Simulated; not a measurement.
A 12-atom cell of Hf3TiO8 built on polar orthorhombic HfO2 (relaxed group P1): a relaxation of cell and atoms (r2SCAN). The starting cell comes from a relaxation with PBE.

```yaml
crystal:
  lattice:
    - [5.1038126445, -0.0770691979, 0.0572728894]
    - [-0.0774991636, 5.0926222991, 0.374701161]
    - [0.0597298426, 0.3886074648, 5.3522252012]
  atoms:
    - { symbol: Hf, position: [0.28966605, 0.2411494845, 0.0384340586] }
    - { symbol: Hf, position: [0.209371788, 0.6780562339, 0.4679133171] }
    - { symbol: Hf, position: [0.7104972859, 0.2304118805, 0.5372863775] }
    - { symbol: Ti, position: [0.7890384252, 0.7134069092, 0.9471276684] }
    - { symbol: O, position: [0.0307929764, 0.3775550924, 0.3093540195] }
    - { symbol: O, position: [0.0459533978, 0.8797880245, 0.1067713764] }
    - { symbol: O, position: [0.4796303223, 0.4919226094, 0.7140797356] }
    - { symbol: O, position: [0.5562255963, 1.000424448, 0.882518564] }
    - { symbol: O, position: [0.4381295847, 1.0168076451, 0.3751666277] }
    - { symbol: O, position: [0.5376335905, 0.5114438926, 0.2043197621] }
    - { symbol: O, position: [0.9836004449, 0.419855176, 0.8032466512] }
    - { symbol: O, position: [0.9294605381, 0.8911786038, 0.6137818418] }
kpoints:
  mp_grid: { grid: [4, 4, 4] }
hamiltonian:
  xc: r2scan
scf:
  occupations: { method: fermi_dirac, width: 0.02 }
relax:
  f_tol: 0.005
  cell: {}
```

The trajectory has 8 recorded frames, each with fractional positions and then forces in eV/Å along x, y and z. The last, and any step after a large change of cell, is solved on a basis re-selected at its cell; pressure is positive in compression.

Step 1: energy 0.0 meV/atom from step 1, largest force component 0.085 eV/Å, pressure -5.45 GPa; a = 5.105 Å, b = 5.107 Å, c = 5.367 Å, α = 81.65°, β = 88.78°, γ = 91.68°
```
Hf 0.2897 0.2411 0.0384     0.006  -0.045   0.066
Hf 0.2094 0.6781 0.4679     0.000   0.055  -0.027
Hf 0.7105 0.2304 0.5373     0.003  -0.085   0.023
Ti 0.7890 0.7134 0.9471    -0.016   0.067  -0.054
O  0.0308 0.3776 0.3094     0.026   0.058   0.071
O  0.0460 0.8798 0.1068    -0.017  -0.043  -0.002
O  0.4796 0.4919 0.7141    -0.031  -0.062  -0.054
O  0.5562 0.0004 0.8825     0.046   0.061  -0.037
O  0.4381 0.0168 0.3752    -0.026   0.039   0.008
O  0.5376 0.5114 0.2043    -0.015  -0.055  -0.034
O  0.9836 0.4199 0.8032     0.023   0.042   0.002
O  0.9295 0.8912 0.6138     0.001  -0.031   0.037
```

Step 2: energy -4.6 meV/atom from step 1, largest force component 0.124 eV/Å, pressure +0.97 GPa; a = 5.063 Å, b = 5.061 Å, c = 5.306 Å, α = 81.76°, β = 88.84°, γ = 91.72°
```
Hf 0.2893 0.2411 0.0381    -0.033  -0.070  -0.011
Hf 0.2103 0.6780 0.4680     0.023   0.045  -0.032
Hf 0.7110 0.2308 0.5371     0.021   0.005  -0.023
Ti 0.7883 0.7124 0.9476    -0.037  -0.022  -0.050
O  0.0302 0.3781 0.3081    -0.033  -0.010  -0.062
O  0.0465 0.8801 0.1080    -0.081  -0.036  -0.080
O  0.4805 0.4925 0.7147     0.075   0.073   0.124
O  0.5549 0.0004 0.8817     0.057  -0.093   0.029
O  0.4386 0.0168 0.3745     0.008   0.000   0.009
O  0.5363 0.5113 0.2065     0.063   0.089  -0.027
O  0.9840 0.4188 0.8022    -0.047   0.045   0.020
O  0.9301 0.8917 0.6133    -0.016  -0.025   0.102
```

Step 3: energy -4.9 meV/atom from step 1, largest force component 0.051 eV/Å, pressure +0.07 GPa; a = 5.063 Å, b = 5.064 Å, c = 5.323 Å, α = 81.70°, β = 88.90°, γ = 91.66°
```
Hf 0.2891 0.2405 0.0383    -0.016  -0.035  -0.012
Hf 0.2104 0.6782 0.4678    -0.004   0.032  -0.028
Hf 0.7110 0.2312 0.5374     0.041  -0.010   0.000
Ti 0.7880 0.7118 0.9471    -0.043  -0.039  -0.021
O  0.0299 0.3784 0.3077    -0.015  -0.030   0.005
O  0.0458 0.8793 0.1072     0.018   0.040   0.026
O  0.4809 0.4930 0.7159     0.027   0.039  -0.001
O  0.5553 0.0001 0.8816    -0.007  -0.009   0.022
O  0.4388 0.0170 0.3749    -0.020  -0.011  -0.015
O  0.5366 0.5119 0.2057     0.002   0.029   0.051
O  0.9839 0.4192 0.8021     0.001  -0.032  -0.005
O  0.9303 0.8914 0.6145     0.015   0.026  -0.023
```

Step 4: energy -5.0 meV/atom from step 1, largest force component 0.039 eV/Å, pressure -0.07 GPa; a = 5.065 Å, b = 5.066 Å, c = 5.318 Å, α = 81.77°, β = 88.92°, γ = 91.68°
```
Hf 0.2892 0.2404 0.0381    -0.016  -0.027   0.001
Hf 0.2103 0.6784 0.4676     0.003   0.016  -0.023
Hf 0.7112 0.2310 0.5374     0.037   0.002  -0.001
Ti 0.7878 0.7115 0.9470    -0.039  -0.026  -0.016
O  0.0298 0.3781 0.3076     0.002  -0.005  -0.002
O  0.0454 0.8797 0.1072     0.023   0.009   0.025
O  0.4812 0.4935 0.7159     0.021   0.008   0.019
O  0.5553 0.9998 0.8817    -0.018   0.020   0.009
O  0.4386 0.0170 0.3748    -0.013   0.006  -0.006
O  0.5366 0.5121 0.2062    -0.010   0.004   0.023
O  0.9841 0.4190 0.8020    -0.003  -0.014  -0.009
O  0.9304 0.8915 0.6145     0.013   0.009  -0.020
```

Step 5: energy -5.0 meV/atom from step 1, largest force component 0.032 eV/Å, pressure -0.02 GPa; a = 5.061 Å, b = 5.065 Å, c = 5.317 Å, α = 81.83°, β = 89.03°, γ = 91.68°
```
Hf 0.2887 0.2400 0.0382    -0.011  -0.019  -0.008
Hf 0.2110 0.6786 0.4666    -0.009   0.030   0.031
Hf 0.7123 0.2314 0.5380     0.001  -0.017  -0.011
Ti 0.7861 0.7108 0.9465     0.032   0.012  -0.016
O  0.0297 0.3777 0.3072    -0.006  -0.003  -0.001
O  0.0453 0.8789 0.1072    -0.001   0.004  -0.008
O  0.4822 0.4947 0.7168    -0.003  -0.007   0.011
O  0.5550 0.0001 0.8817     0.007  -0.007  -0.001
O  0.4386 0.0176 0.3748    -0.006  -0.004  -0.002
O  0.5360 0.5127 0.2071     0.003   0.006   0.003
O  0.9842 0.4181 0.8014     0.005   0.003   0.005
O  0.9309 0.8913 0.6144    -0.011   0.004  -0.002
```

Step 6: energy -5.0 meV/atom from step 1, largest force component 0.017 eV/Å, pressure 0.00 GPa; a = 5.063 Å, b = 5.064 Å, c = 5.316 Å, α = 81.83°, β = 89.01°, γ = 91.70°
```
Hf 0.2887 0.2398 0.0383     0.008   0.013   0.002
Hf 0.2109 0.6785 0.4671     0.006  -0.011  -0.007
Hf 0.7122 0.2313 0.5378    -0.009   0.016   0.001
Ti 0.7867 0.7109 0.9462    -0.015  -0.009   0.017
O  0.0294 0.3779 0.3070    -0.002  -0.004   0.001
O  0.0460 0.8789 0.1066    -0.001   0.002  -0.001
O  0.4823 0.4945 0.7171    -0.005   0.002  -0.002
O  0.5558 0.0003 0.8823     0.003  -0.005  -0.005
O  0.4377 0.0180 0.3754     0.002  -0.010   0.001
O  0.5361 0.5128 0.2073     0.005   0.002  -0.006
O  0.9846 0.4182 0.8012     0.001   0.002   0.000
O  0.9297 0.8908 0.6137     0.009   0.002  -0.002
```

Step 7: energy -5.0 meV/atom from step 1, largest force component 0.002 eV/Å, pressure 0.00 GPa; a = 5.062 Å, b = 5.064 Å, c = 5.317 Å, α = 81.83°, β = 89.02°, γ = 91.70°
```
Hf 0.2887 0.2399 0.0382     0.000   0.002  -0.001
Hf 0.2109 0.6786 0.4671    -0.002   0.001   0.000
Hf 0.7121 0.2314 0.5377     0.001   0.000  -0.001
Ti 0.7865 0.7108 0.9464     0.000   0.000  -0.001
O  0.0296 0.3778 0.3071     0.000   0.000   0.001
O  0.0456 0.8790 0.1069     0.000   0.000   0.001
O  0.4821 0.4944 0.7170     0.000  -0.001   0.001
O  0.5554 0.0001 0.8819     0.000  -0.001   0.000
O  0.4382 0.0177 0.3750     0.000   0.000  -0.001
O  0.5362 0.5127 0.2072     0.000   0.000   0.000
O  0.9843 0.4183 0.8014     0.001  -0.001   0.001
O  0.9303 0.8912 0.6140     0.000   0.000   0.000
```

Step 8: energy -4.9 meV/atom from step 1, largest force component 0.002 eV/Å, pressure +0.01 GPa; a = 5.062 Å, b = 5.064 Å, c = 5.317 Å, α = 81.83°, β = 89.02°, γ = 91.70°
```
Hf 0.2887 0.2399 0.0382     0.000   0.002  -0.001
Hf 0.2109 0.6786 0.4671    -0.002   0.001   0.000
Hf 0.7121 0.2314 0.5377     0.001   0.001  -0.001
Ti 0.7865 0.7108 0.9464     0.000   0.000  -0.001
O  0.0296 0.3778 0.3071     0.000   0.000   0.001
O  0.0456 0.8790 0.1069     0.000   0.001   0.001
O  0.4821 0.4944 0.7170     0.000  -0.001   0.001
O  0.5554 0.0001 0.8819     0.000  -0.001   0.000
O  0.4382 0.0177 0.3750     0.000   0.000  -0.001
O  0.5362 0.5127 0.2072     0.000   0.000   0.000
O  0.9843 0.4183 0.8014     0.001  -0.001   0.001
O  0.9303 0.8912 0.6140     0.000   0.000   0.000
```

In 7 steps the volume changed by -2.5 %; between the first SCF and the last, each on a basis chosen for its cell, the energy fell by 4.9 meV an atom. Final cell: it is triclinic, P1 (No. 1); conventional cell a = 5.062 Å, b = 5.064 Å, c = 5.317 Å, α = 98.2°, β = 91.0°, γ = 91.7°, 11.24 Å³ an atom. Hf has 7 O at 2.08–2.19 Å; Hf has 7 O at 2.02–2.38 Å; Hf has 7 O at 2.02–2.31 Å; Ti has 6 O at 1.83–2.33 Å; O has 3 Hf at 2.05–2.13 Å; O has 1 Ti at 1.83 Å and 2 Hf at 2.16–2.22 Å; O has 3 Hf at 2.08–2.19 Å and 1 Ti at 2.33 Å; O has 1 Ti at 1.90 Å and 2 Hf at 2.08–2.15 Å (further sites aren't listed).

**Question.** It ran on 1 × NVIDIA H100 80GB HBM3 with 2 threads of AMD EPYC 7R13 Processor (Zen 3), with other jobs on the host, load about 1.3 per core. About how long did it take, and how much host memory at the peak?

**Answer.** About 35 s, with a peak of 1.2 GiB.

Computed, not measured; no magnetism was allowed, and whether the structure is a known phase isn't checked.
